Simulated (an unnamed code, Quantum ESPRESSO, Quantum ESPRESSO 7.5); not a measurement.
**The work function of K(100), 5 layers, one monolayer of Li on hollow sites, level by level**

Aim: the work function of each face of K(100), 5 layers, one monolayer of Li on hollow sites, and how it moves with functional, pseudopotentials and boundary condition.

Method: plane-wave DFT, PBE, GBRV ultrasoft pseudopotentials (geometry and cross-check by the unnamed code with PAW datasets; geometry under PBE), in Quantum ESPRESSO 7.5.

### 1. Set-up

The cell holds 6 atoms: 5 K and 1 Li. Its edges and angles: a = 5.230 Å, b = 5.230 Å, c = 29.460 Å, α = 90.0°, β = 90.0°, γ = 90.0°. It derives from K. Vacuum lies along c.

Coordinates:

```cif
data_structure
_symmetry_space_group_name_H-M 'P 1'
_symmetry_Int_Tables_number 1
_cell_length_a 5.2300
_cell_length_b 5.2300
_cell_length_c 29.4600
_cell_angle_alpha 90.000
_cell_angle_beta 90.000
_cell_angle_gamma 90.000
_cell_volume 805.82
loop_
_atom_site_label
_atom_site_type_symbol
_atom_site_fract_x
_atom_site_fract_y
_atom_site_fract_z
_atom_site_occupancy
K1 K 0.00000 0.00000 0.28174 1
K2 K 0.50000 0.50000 0.37050 1
K3 K 0.00000 0.00000 0.45927 1
K4 K 0.50000 0.50000 0.54803 1
K5 K 0.00000 0.00000 0.63680 1
Li6 Li 0.50000 0.50000 0.66080 1
```

### 2. Geometry from the unnamed code

The geometry comes first, from a plane-wave PAW code, so that the later runs on this slab share one structure.

File input.yaml:

```yaml
crystal:
  lattice:
    - [5.23, 0.0, 0.0]
    - [0.0, 5.23, 0.0]
    - [0.0, 0.0, 29.46]
  atoms:
    - { symbol: K, position: [0.0, 0.0, 0.2817379498] }
    - { symbol: K, position: [0.5, 0.5, 0.3705023761] }
    - { symbol: K, position: [0.0, 0.0, 0.4592668024] }
    - { symbol: K, position: [0.5, 0.5, 0.5480312288] }
    - { symbol: K, position: [0.0, 0.0, 0.6367956551] }
    - { symbol: Li, position: [0.5, 0.5, 0.660797922] }
kpoints:
  mp_grid: { grid: [4, 4, 1] }
hamiltonian:
  xc: pbe
scf:
  occupations: { method: fermi_dirac, width: 0.1 }
  convergence: { dr2_threshold: 1.0e-08 }
efield:
  axis: 3
  dipole_correction: true
  ramp_position: 0.97
  ramp_width: 0.04
relax:
  f_tol: 0.01
  constraints: [{ sites: [0, 1, 2] }]
output:
  write_potential: true
  write_density: true
  volumetric_format: npy
```

On the command line:

```bash
$ dft run input.yaml --threads 4 --pin off --max-ram 8192MiB --backend cpu --events-out ev --progress --plain --runs-dir out
```

Numbers of over 12 decimals in the logs are rounded to 6 here.

Log:

```text
Engine: dft, aarch64-unknown-linux-gnu
Pseudopotentials: kind: paw
Pseudopotential: K, paw, valence charge 9, recommended cutoff 420 eV (normal), K.paw
Pseudopotential: Li, paw, valence charge 3, recommended cutoff 420 eV (normal), Li.paw
Functional definition: PBE
  parameter kappa = 0.804
  parameter beta = 0.066725
  exchange = pbe_x(kappa = kappa, mu = beta*pi^2/3)
  correlation = pbe_c(beta = beta)
Crystal: 6 atoms, lattice volume = 805.816 Å³
Basis set: ecut = 420 eV, 15795 PW (Γ), exchange–correlation on 72×72×400 points (8 copies of the dense FFT grid, shifted against one another)
Bands: 30, of which v1, the nominal top of the filled ones, is band 24 counted from 1 (23 counted from 0)
Symmetry: 8 space group operations
Space group: P4mm (ITA 99), of the structure as read, at distance tolerance 9.3e-5 Å
k-points: 6 of 16
Non-local potential: K, projectors of the file, l = 0: 3, l = 1: 2, l = 2: 2
Non-local potential: Li, projectors of the file, l = 0: 3, l = 1: 2, l = 2: 1
PAW form: soft (Blöchl's): semilocal exchange-correlation on the pseudo side does not see the compensation charge
PAW one-centre angular grid: K, 110 points (default); XC on 64 Gauss nodes
PAW one-centre angular grid: Li, 110 points (default); XC on 64 Gauss nodes
Initial density: superposition of atomic densities (neutral atoms: chi_scale 0, normalization atom), corrected by the library's trained network
Initial wavefunctions: pseudopotential atomic-orbital guess
Functional: x = pbe(κ = 0.804, μ = 0.219515), c = pbe(β = 0.066725)
SCF iter   1: F=—  HF=-7892.656952 eV  |F-HF|=—  |Δ(HF+E_count)|=         —  Δρ=5.60e-4  dr2=1.42e-1  ethr=1.77e-3  p=-0.066 e·Å  D=-1.47e-2 V/Å  ΔV_dip=0.43 eV  dr2_dipole=1.07e-1  V_vac-E_F(+/−)=2.80/2.36 eV  ⟨swp⟩=10.5  Hψ=1085  notcnv=0
efield: sawtooth ramp at fractional position 0.9700 (set: `efield.ramp_position`, or a place that a band, a saddle search or an elastic batch's reference lends), width 0.0400; the density the first Hamiltonian is built on has a dipole p = -0.066 e·Å; the dipole correction subtracts the counter field D = -1.47e-2 V/Å, which shifts the + side's vacuum level by +0.43 eV against the − side's; the planar-averaged density in the ramp window peaks in size at 4.8e-6 e/Å³
preconditioner: auto → LDOS  [metal: Δε(μ)=0.127 eV  Ē_g=1.844 eV  σ=0.100 eV  W_gap=0.28  n_scr=62 (ndim 8)  ℏωp=3.2 eV  f_vac=0.474  D(μ)=4.56/eV (n_scr^D=8)  β→1.0]
SCF iter   2: F=—  HF=-7892.655237 eV  |F-HF|=—  |Δ(HF+E_count)|=   1.71e-3  Δρ=3.35e-4  dr2=6.44e-3  ethr=2.96e-4  p=-0.088 e·Å  D=-1.98e-2 V/Å  ΔV_dip=0.58 eV  dr2_dipole=3.61e-6  V_vac-E_F(+/−)=2.82/2.23 eV  ⟨swp⟩=1.0  Hψ=228  notcnv=0
SCF iter   3: F=—  HF=-7892.655003 eV  |F-HF|=—  |Δ(HF+E_count)|=   2.34e-4  Δρ=2.67e-4  dr2=1.26e-3  ethr=1.34e-5  p=-0.087 e·Å  D=-1.96e-2 V/Å  ΔV_dip=0.58 eV  dr2_dipole=1.96e-5  V_vac-E_F(+/−)=2.80/2.23 eV  ⟨swp⟩=2.0  Hψ=277  notcnv=0
SCF iter   4: F=—  HF=-7892.654860 eV  |F-HF|=—  |Δ(HF+E_count)|=   1.43e-4  Δρ=1.13e-4  dr2=2.01e-4  ethr=2.62e-6  p=-0.087 e·Å  D=-1.96e-2 V/Å  ΔV_dip=0.58 eV  dr2_dipole=4.54e-5  V_vac-E_F(+/−)=2.80/2.22 eV  ⟨swp⟩=2.0  Hψ=276  notcnv=0
SCF iter   5: F=—  HF=-7892.654839 eV  |F-HF|=—  |Δ(HF+E_count)|=   2.13e-5  Δρ=2.28e-5  dr2=1.45e-5  ethr=4.20e-7  p=-0.087 e·Å  D=-1.95e-2 V/Å  ΔV_dip=0.57 eV  dr2_dipole=8.63e-7  V_vac-E_F(+/−)=2.79/2.22 eV  ⟨swp⟩=2.0  Hψ=280  notcnv=0
SCF iter   6: F=—  HF=-7892.654802 eV  |F-HF|=—  |Δ(HF+E_count)|=   3.63e-5  Δρ=6.02e-6  dr2=6.45e-7  ethr=3.02e-8  p=-0.087 e·Å  D=-1.95e-2 V/Å  ΔV_dip=0.57 eV  dr2_dipole=1.67e-9  V_vac-E_F(+/−)=2.79/2.22 eV  ⟨swp⟩=2.2  Hψ=216  notcnv=0
SCF iter   7: F=—  HF=-7892.654734 eV  |F-HF|=—  |Δ(HF+E_count)|=   6.79e-5  Δρ=2.73e-6  dr2=9.86e-8  ethr=1.34e-9  p=-0.087 e·Å  D=-1.95e-2 V/Å  ΔV_dip=0.57 eV  dr2_dipole=6.92e-9  V_vac-E_F(+/−)=2.79/2.22 eV  ⟨swp⟩=2.0  Hψ=323  notcnv=0
SCF iter   8: F=-7892.654734 eV  HF=-7892.654734 eV  |F-HF|=7.59e-10  |Δ(HF+E_count)|=   1.65e-9  Δρ=6.55e-7  dr2=6.83e-9  ethr=2.08e-11  p=-0.087 e·Å  D=-1.95e-2 V/Å  ΔV_dip=0.57 eV  dr2_dipole=2.12e-10  V_vac-E_F(+/−)=2.79/2.22 eV  ⟨swp⟩=8.2  Hψ=1248  notcnv=0
SCF 1 converged in 8 iterations: F = -7892.654734 eV  dr2 = 6.83e-9
  greatest PAW one-centre occupation: 1.000 electrons in one spin orbital (limit 2), on the Li atom at site 5 (counted from 0), in its partial waves of l = 0
relax step   1: F+E_penalty+E_count = -7892.65473450 eV  Δ(F+E_penalty+E_count) = +0.000e0 eV  max|allowed force component| = 2.295e-1 eV/Å  Δτ_max = 0.0000 Å  (8 SCF iters, accepted)
Initial density: handed on by an earlier stage of this run
Initial wavefunctions: those handed on with the density
iter 1 solved again at ethr=6.92e-6 eV; its pass at ethr=3.10e-3 eV (dr2=3.32e-3 eV) is discarded
SCF iter   1: F=—  HF=-7892.670422 eV  |F-HF|=—  |Δ(HF+E_count)|=         —  Δρ=1.92e-4  dr2=2.68e-3  ethr=6.92e-6  p=-0.087 e·Å  D=-1.95e-2 V/Å  ΔV_dip=0.57 eV  dr2_dipole=1.46e-4  V_vac-E_F(+/−)=2.79/2.22 eV  ⟨swp⟩=1.7  Hψ=565  notcnv=0
efield: sawtooth ramp at fractional position 0.9700 (set: `efield.ramp_position`, or a place that a band, a saddle search or an elastic batch's reference lends), width 0.0400; the density the first Hamiltonian is built on has a dipole p = -0.087 e·Å; the dipole correction subtracts the counter field D = -1.95e-2 V/Å, which shifts the + side's vacuum level by +0.57 eV against the − side's; the planar-averaged density in the ramp window peaks in size at 1.7e-6 e/Å³
preconditioner: auto → LDOS  [metal: Δε(μ)=0.042 eV  Ē_g=1.801 eV  σ=0.100 eV  W_gap=0.11  n_scr=62 (ndim 8)  ℏωp=3.2 eV  f_vac=0.474  D(μ)=4.66/eV (n_scr^D=8)  β→1.0]
SCF iter   2: F=—  HF=-7892.670112 eV  |F-HF|=—  |Δ(HF+E_count)|=   3.10e-4  Δρ=9.46e-5  dr2=1.34e-4  ethr=5.58e-6  p=-0.089 e·Å  D=-2.00e-2 V/Å  ΔV_dip=0.59 eV  dr2_dipole=2.26e-6  V_vac-E_F(+/−)=2.81/2.22 eV  ⟨swp⟩=2.2  Hψ=222  notcnv=0
SCF iter   3: F=—  HF=-7892.670136 eV  |F-HF|=—  |Δ(HF+E_count)|=   2.41e-5  Δρ=6.30e-5  dr2=4.97e-5  ethr=2.79e-7  p=-0.088 e·Å  D=-1.98e-2 V/Å  ΔV_dip=0.58 eV  dr2_dipole=3.54e-7  V_vac-E_F(+/−)=2.80/2.22 eV  ⟨swp⟩=2.0  Hψ=297  notcnv=0
SCF iter   4: F=—  HF=-7892.670093 eV  |F-HF|=—  |Δ(HF+E_count)|=   4.29e-5  Δρ=1.14e-5  dr2=6.74e-6  ethr=1.04e-7  p=-0.088 e·Å  D=-1.97e-2 V/Å  ΔV_dip=0.58 eV  dr2_dipole=3.47e-7  V_vac-E_F(+/−)=2.80/2.22 eV  ⟨swp⟩=2.0  Hψ=225  notcnv=0
[...]
SCF iter   5: F=—  HF=-7892.693778 eV  |F-HF|=—  |Δ(HF+E_count)|=   2.82e-5  Δρ=1.76e-5  dr2=4.25e-6  ethr=2.15e-7  p=-0.090 e·Å  D=-2.02e-2 V/Å  ΔV_dip=0.60 eV  dr2_dipole=1.11e-6  V_vac-E_F(+/−)=2.81/2.22 eV  ⟨swp⟩=2.0  Hψ=219  notcnv=0
SCF iter   6: F=—  HF=-7892.693649 eV  |F-HF|=—  |Δ(HF+E_count)|=   1.29e-4  Δρ=3.25e-6  dr2=2.97e-7  ethr=8.85e-9  p=-0.090 e·Å  D=-2.01e-2 V/Å  ΔV_dip=0.59 eV  dr2_dipole=1.78e-11  V_vac-E_F(+/−)=2.81/2.22 eV  ⟨swp⟩=2.2  Hψ=265  notcnv=0
SCF iter   7: F=—  HF=-7892.693649 eV  |F-HF|=—  |Δ(HF+E_count)|=   1.05e-7  Δρ=1.31e-6  dr2=5.02e-8  ethr=6.18e-10  p=-0.090 e·Å  D=-2.01e-2 V/Å  ΔV_dip=0.59 eV  dr2_dipole=6.18e-9  V_vac-E_F(+/−)=2.81/2.22 eV  ⟨swp⟩=2.2  Hψ=286  notcnv=0
SCF iter   8: F=-7892.693649 eV  HF=-7892.693649 eV  |F-HF|=7.69e-9  |Δ(HF+E_count)|=   3.04e-9  Δρ=9.25e-7  dr2=8.72e-9  ethr=2.08e-11  p=-0.089 e·Å  D=-2.01e-2 V/Å  ΔV_dip=0.59 eV  dr2_dipole=1.30e-9  V_vac-E_F(+/−)=2.81/2.22 eV  ⟨swp⟩=9.5  Hψ=1115  notcnv=0
SCF 3 converged in 8 iterations: F = -7892.693649 eV  dr2 = 8.72e-9
relax step   3: F+E_penalty+E_count = -7892.69364889 eV  Δ(F+E_penalty+E_count) = -2.362e-2 eV  max|allowed force component| = 5.547e-2 eV/Å  Δτ_max = 0.1948 Å  (8 SCF iters, accepted)
[...]
relax step   4: F+E_penalty+E_count = -7892.69777892 eV  Δ(F+E_penalty+E_count) = -4.130e-3 eV  max|allowed force component| = 9.881e-3 eV/Å  Δτ_max = 0.1384 Å  (8 SCF iters, accepted)
[...]
relax step   5: F+E_penalty+E_count = -7892.69802522 eV  Δ(F+E_penalty+E_count) = -2.463e-4 eV  max|allowed force component| = 1.248e-2 eV/Å  Δτ_max = 0.0331 Å  (7 SCF iters, accepted)
[...]
relax step   6: F+E_penalty+E_count = -7892.69819722 eV  Δ(F+E_penalty+E_count) = -1.720e-4 eV  max|allowed force component| = 7.883e-3 eV/Å  Δτ_max = 0.0447 Å  (8 SCF iters, accepted)
SCF iter   1: F=—  HF=-7892.698403 eV  |F-HF|=—  |Δ(HF+E_count)|=         —  Δρ=3.50e-5  dr2=1.30e-4  ethr=3.47e-6  p=-0.090 e·Å  D=-2.01e-2 V/Å  ΔV_dip=0.59 eV  dr2_dipole=8.04e-8  V_vac-E_F(+/−)=2.82/2.22 eV  ⟨swp⟩=2.5  Hψ=335  notcnv=0
efield: sawtooth ramp at fractional position 0.9700 (set: `efield.ramp_position`, or a place that a band, a saddle search or an elastic batch's reference lends), width 0.0400; the density the first Hamiltonian is built on has a dipole p = -0.090 e·Å; the dipole correction subtracts the counter field D = -2.01e-2 V/Å, which shifts the + side's vacuum level by +0.59 eV against the − side's; the planar-averaged density in the ramp window peaks in size at 1.4e-6 e/Å³
preconditioner: auto → LDOS  [metal: Δε(μ)=0.069 eV  Ē_g=1.783 eV  σ=0.100 eV  W_gap=0.17  n_scr=62 (ndim 8)  ℏωp=3.2 eV  f_vac=0.463  D(μ)=4.87/eV (n_scr^D=8)  β→1.0]
SCF iter   2: F=—  HF=-7892.698387 eV  |F-HF|=—  |Δ(HF+E_count)|=   1.61e-5  Δρ=1.17e-5  dr2=1.44e-5  ethr=2.72e-7  p=-0.090 e·Å  D=-2.02e-2 V/Å  ΔV_dip=0.60 eV  dr2_dipole=7.03e-6  V_vac-E_F(+/−)=2.82/2.22 eV  ⟨swp⟩=1.0  Hψ=228  notcnv=0
SCF iter   3: F=—  HF=-7892.698339 eV  |F-HF|=—  |Δ(HF+E_count)|=   4.73e-5  Δρ=6.55e-6  dr2=7.35e-7  ethr=3.01e-8  p=-0.090 e·Å  D=-2.02e-2 V/Å  ΔV_dip=0.60 eV  dr2_dipole=6.16e-8  V_vac-E_F(+/−)=2.82/2.22 eV  ⟨swp⟩=1.8  Hψ=186  notcnv=0
SCF iter   4: F=—  HF=-7892.698274 eV  |F-HF|=—  |Δ(HF+E_count)|=   6.50e-5  Δρ=5.97e-6  dr2=3.02e-7  ethr=1.53e-9  p=-0.090 e·Å  D=-2.02e-2 V/Å  ΔV_dip=0.60 eV  dr2_dipole=6.78e-9  V_vac-E_F(+/−)=2.82/2.22 eV  ⟨swp⟩=2.3  Hψ=313  notcnv=0
SCF iter   5: F=—  HF=-7892.698274 eV  |F-HF|=—  |Δ(HF+E_count)|=   8.67e-8  Δρ=9.64e-7  dr2=1.50e-8  ethr=6.29e-10  p=-0.090 e·Å  D=-2.02e-2 V/Å  ΔV_dip=0.60 eV  dr2_dipole=1.62e-9  V_vac-E_F(+/−)=2.82/2.22 eV  ⟨swp⟩=2.0  Hψ=258  notcnv=0
SCF iter   6: F=-7892.698274 eV  HF=-7892.698274 eV  |F-HF|=8.13e-10  |Δ(HF+E_count)|=   4.36e-9  Δρ=2.55e-7  dr2=1.79e-9  ethr=2.08e-11  p=-0.090 e·Å  D=-2.02e-2 V/Å  ΔV_dip=0.59 eV  dr2_dipole=5.57e-11  V_vac-E_F(+/−)=2.82/2.22 eV  ⟨swp⟩=9.0  Hψ=1015  notcnv=0
SCF 7 converged in 6 iterations: F = -7892.698274 eV  dr2 = 1.79e-9
relax step   7: F+E_penalty+E_count = -7892.69827435 eV  Δ(F+E_penalty+E_count) = -7.713e-5 eV  max|allowed force component| = 1.650e-3 eV/Å  Δτ_max = 0.0133 Å  (6 SCF iters, accepted)
NSCF: frozen V_eff on 6 k-points
the band table was solved once a step of the walk had ended and its energy, with any forces and stress, was formed, with the checks that follow a solve (930 applications of the Hamiltonian). They found nothing against the state; the energy, forces and stress were not computed again (output.eigenvalues in the input reference)
WARN: The output density's exchange-correlation potential varies sharply where the density is thin. Do not read a vacuum level from v_tot or v_xc, or from such a field of the output density. On a cell that repeats whose density bears no net charge and no dipole along the vacuum's axis use v_es (v_loc + v_h of the components); under efield.dipole_correction with no amplitude use v_es + v_field, which holds any externa [...]
SCF converged after 6 iterations
Free energy (F): -7892.698274 eV
Harris-Foulkes:  -7892.698274 eV  (|F-HF|=8.13e-10)
Internal energy: -7892.539182 eV  (E = F + TS)
E sigma→0 (E₀):  -7892.618728 eV
Entropy (-TS):   -0.159093 eV (-26.515 meV/atom)
Fermi energy:    -0.459706 eV
Dipole field:    D = -0.020200 V/Å  (p = -0.089956 e·Å, saw-weighted, corrected)
Work function:   Φ+ = 2.8166 eV   Φ− = 2.2214 eV
Levels:          The Fermi level and band energies are counted from a zero that moves with the ramp; work functions are not
--- Per-component energies (eV) ---
  E_band       = -910.131914
  E_kinetic    = 1281.187877
  E_local      = -14542.894019  (includes V_loc(G=0)·N_el)
  E_nonlocal   = 31.344085
  E_hartree    = 6652.202974
  E_xc         = -677.742066
  E_vxc        = -826.691454  (∫ρ·V_xc dr)
  E_paw        = -3930.200418  (= ΣΔE_a)
  E_vpaw       = -157.033505  (= ΣTr[D̂ρ^β])
  E_aug_tail   = -0.000003  (compensation charges beyond the density's cutoff)
  E_efield     = 0.000909  (sawtooth field / dipole correction)
  E_vefield    = -0.450907  (∫n·V_field dr)
  E_ewald      = 3293.561481
  E_smearing   = -0.159093  (= −TS)
  E_closure    = -0.000000  (closes the sum)
  Σ components = -7892.698274   (vs F -7892.698274, Δ=0.00e0)
--- Forces (eV/Å), atoms counted from 1 ---
  atom   1  K     -0.00000000     0.00000000    -0.00426186
  atom   2  K     -0.00000000     0.00000000     0.02324878
  atom   3  K      0.00000000     0.00000000    -0.02037804
  atom   4  K     -0.00000000     0.00000000     0.00025647
  atom   5  K     -0.00000000     0.00000000     0.00165035
  atom   6  Li    -0.00000000     0.00000000    -0.00051774
  max |Σ_I F_I| component: 2.04e-6 eV/Å
--- Band table (eV; the first three rows and the last of 6) ---
  k-point 0: bands = [... 20 lower, -15.7118, -2.5113, -2.1729, -1.5088, -0.6459, 0.1328, 0.7896, 1.2522, ... 2 higher]
  k-point 1: bands = [... 20 lower, -15.7115, -2.1339, -1.8083, -1.1618, -0.3273, 0.4215, 0.4267, 0.6907, ... 2 higher]
  k-point 2: bands = [... 20 lower, -15.7111, -1.1543, -1.0131, -0.7880, -0.7476, -0.2195, -0.1695, 0.5083, ... 2 higher]
  k-point 5: bands = [... 20 lower, -15.7224, -0.2867, 0.1768, 0.1768, 0.2136, 0.3579, 0.4533, 0.4533, ... 2 higher]
--- Relaxed structure (7 steps of the walk, 7 accepted, 0 SCFs on fresh bases) ---
  F+E_penalty+E_count = -7892.69827435 eV   max|allowed force component| = 1.650e-3 eV/Å
  atoms:
    - { symbol: K, position: [0.0, 0.0, 0.281738] }
    - { symbol: K, position: [0.500000, 0.500000, 0.370502] }
    - { symbol: K, position: [0.0, 0.0, 0.4592668024] }
    - { symbol: K, position: [0.500000, 0.500000, 0.548909] }
    - { symbol: K, position: [0, 0.0, 0.642705] }
    - { symbol: Li, position: [0.500000, 0.500000, 0.677053] }
```

It took 19 s on 4 threads of Arm Neoverse V1, shared host; peak memory 0.91 GiB; 69 s of CPU time.

The steps of the relaxation:

| step | energy less that of the first step (eV) | largest force component (eV/Å) |
| --- | --- | --- |
| 1 | 0.0000 | 0.2295 |
| 2 | -0.0153 | 0.1708 |
| 3 | -0.0389 | 0.0555 |
| 4 | -0.0430 | 0.0099 |
| 5 | -0.0433 | 0.0125 |
| 6 | -0.0435 | 0.0079 |
| 7 | -0.0435 | 0.0016 |

Forces are held to the 8 operations that the run works with; a distortion that breaks them can't arise in this run.

The atoms that moved most (Å):

```
atom     dx     dy     dz  length
 Li6  0.000  0.000  0.479   0.479
  K5  0.000  0.000  0.174   0.174
  K4  0.000  0.000  0.026   0.026
```

The relaxed structure:

```cif
data_structure
_symmetry_space_group_name_H-M 'P 1'
_symmetry_Int_Tables_number 1
_cell_length_a 5.2300
_cell_length_b 5.2300
_cell_length_c 29.4600
_cell_angle_alpha 90.000
_cell_angle_beta 90.000
_cell_angle_gamma 90.000
_cell_volume 805.82
loop_
_atom_site_label
_atom_site_type_symbol
_atom_site_fract_x
_atom_site_fract_y
_atom_site_fract_z
_atom_site_occupancy
K1 K 0.00000 0.00000 0.28174 1
K2 K 0.50000 0.50000 0.37050 1
K3 K 0.00000 0.00000 0.45927 1
K4 K 0.50000 0.50000 0.54891 1
K5 K 0.00000 0.00000 0.64270 1
Li6 Li 0.50000 0.50000 0.67705 1
```

The relaxation lowers the energy by 7 meV an atom. Held were the atoms numbered 1, 2 and 3; the forces quoted are those on the free ones.

This step gave:

- free energy: -7892.6983 eV
- energy at zero smearing: -7892.6187 eV
- smearing term TS: 0.1591 eV
- Fermi energy: -0.4597 eV
- symmetry operations: 8
- work function of the upper face: 2.817 eV
- work function of the lower face: 2.221 eV
- dipole along the normal: -0.08996 e·Å

(Part 1 of 6 ends here.)

[Logs are printed without paths, hosts, clocks, repeated set-up lines and the standing remarks that a program may print on its own settings, such as how far it seeks lower states.]

[Hosts, paths, dates, database ids (printed as entryN), source tags and the programs' standing remarks are cut or masked in the printed files.]

[Maps of the electrostatic potential energy from the unnamed code leave out the sawtooth potential of an applied field or a dipole correction, so their vacuum need not be flat; planar profiles and work functions include it.]
